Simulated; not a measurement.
Relaxing CoP3

These are results of DFT PBE, scalar-relativistic, plane waves, PAW, not measurements. Cutoff 420 eV, Γ-centred k mesh, Gaussian smearing, no spin polarisation in the final step.

This is the end of a relaxation of cell and atoms.

```xyz
4
Lattice="4.2512 0.0000 0.0000 -2.1256 3.6817 0.0000 0.0000 0.0000 4.2778" Properties=species:S:1:pos:R:3 pbc="T T T"
Co    0.0000    0.0000    0.0000
P     0.0000    0.0000    2.1389
P     0.0000    2.4544    0.0000
P     2.1256    1.2272    0.0000
```

The zero of energy is the elements' standard structures at the same level; no fitted shifts are applied.

Task: What space group does it have?

Result: P6/mmm (No. 191). Conventional cell: a = 4.251 Å, c = 4.278 Å. Co is coordinated by 2 P at 2.14 Å and 6 P at 2.45 Å; P on Wyckoff site b (1 atom of the primitive cell) has 2 Co at 2.14 Å; P on Wyckoff site c (2 atoms of the primitive cell) has 3 Co at 2.45 Å and 3 P at 2.45 Å.

Task: What is its formation energy per atom?

Result: 0.56 eV/atom.

Task: Is it a metal?

Result: Yes, bands cross the Fermi level on the 12×12×12 mesh.

The final run used a 12×12×12 mesh on its 4-atom cell and 0.10 eV smearing. For metals, differences of a few meV/atom aren't resolved. The cell came from a trial start, so CoP3 may not exist in this structure.

Cost: 3 runs of about 1.3 core-minutes in all, on Arm Neoverse V1 (shared hosts).